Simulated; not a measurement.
## Energy ranking of Zr₂H structures

Method: DFT PBE, scalar-relativistic, plane waves, PAW. All cells share a 420 eV cutoff and Γ-centred k meshes spaced at most about 0.3 Å⁻¹ (about 0.25 or finer for metals, 2π included). No spin polarisation.

Energies over the elements count from the elements' standard structures at the same level (H₂ as a molecule), with no fitted energy shifts.

Temperature and zero-point effects are left out. Only the structures computed here compete, so a lower one can exist. The k mesh leaves some 4 meV/atom of noise in the energy of each metallic cell. With hydrogen, zero-point motion can shift formation energies by some tens of meV/atom.

Invented guesses were relaxed alike, and ends that match in structure were merged. ΔE counts from the first row. Coordination counts H atoms around Zr (those within 1.25 times the shortest such distance or 1.15 times the sum of covalent radii, 1.27 where that leaves under three; a plus sign parts nearer from farther groups). The ends were matched against large subsets of the Crystallography Open Database and the Materials Project, so a missing match doesn't prove that a structure is unreported.

| # | reached from | type and space group | atoms | Å³/atom | coordination | ΔE (meV/atom) | gap on mesh (eV) | in databases |
| --- | --- | --- | --- | --- | --- | --- | --- | --- |
| 1 | random cell | cuprite, Pn-3m (No. 224) | 6 | 16.7 | Zr 2 | 0 | 0.00 | no match |
| 2 | V2H type (C2/m), changed on relaxing | anti-cadmium chloride, R-3m (No. 166) | 3 | 15.9 | Zr 3 | 56 | 0.00 | no match |
| 3 | a relaxed cell, shaken at random and relaxed again | Imma (No. 74) | 6 | 15.9 | Zr 3 | 64 | 0.00 | no match |
| 4 | random cell | anti-anatase, I4_1/amd (No. 141) | 6 | 15.9 | Zr 3 | 66 | 0.00 | no match |
| 5 | a cell proposed by chemical analogy | anti-rutile, P4_2/mnm (No. 136) | 6 | 16.0 | Zr 1+2 | 78 | 0.00 | no match |
| 6 | CaC2 type (I4/mmm) | I4/mmm (No. 139) | 3 | 16.1 | Zr 4 | 421 | 0.00 | no match |

The lowest: Space group Pn-3m (No. 224), cubic, a = 4.649 Å. Zr has 2 H at 2.01 Å and 12 Zr at 3.29 Å; around H lie 4 Zr at 2.01 Å. Its energy over the elements is −0.26 eV/atom. It lies below the elements, which doesn't yet make it stable against other compounds or structures. An observed structure of this formula, if there is one, may be missing.

```cif
data_structure
_symmetry_space_group_name_H-M 'Pn-3m:1'
_symmetry_Int_Tables_number 224
_cell_length_a 4.6487
_cell_length_b 4.6487
_cell_length_c 4.6487
_cell_angle_alpha 90.000
_cell_angle_beta 90.000
_cell_angle_gamma 90.000
_cell_volume 100.46
loop_
_atom_site_label
_atom_site_type_symbol
_atom_site_symmetry_multiplicity
_atom_site_Wyckoff_symbol
_atom_site_fract_x
_atom_site_fract_y
_atom_site_fract_z
_atom_site_occupancy
Zr1 Zr 4 c 0.75000 0.25000 0.25000 1
H1 H 2 a 0.50000 0.50000 0.50000 1
```

The second: Space group R-3m (No. 166), trigonal, a = 3.227 Å, c = 15.873 Å. Zr has 3 H at 2.30 Å and 12 Zr at 3.18–3.29 Å; around H lie 6 Zr at 2.30 Å. Counting H atoms around Zr, the first has Zr 2 and the second has Zr 3. Cells relaxed within their symmetry can be saddle points.

```
Zr H
1.0
     1.61345    0.93152    5.29105
    -1.61345    0.93152    5.29105
     0.00000   -1.86305    5.29105
Zr H
2 1
Direct
  0.24801 0.24801 0.24801
  0.75199 0.75199 0.75199
  0.00000 0.00000 0.00000
```

Some types were kept out of the candidates beforehand, so the set may lack a known form.
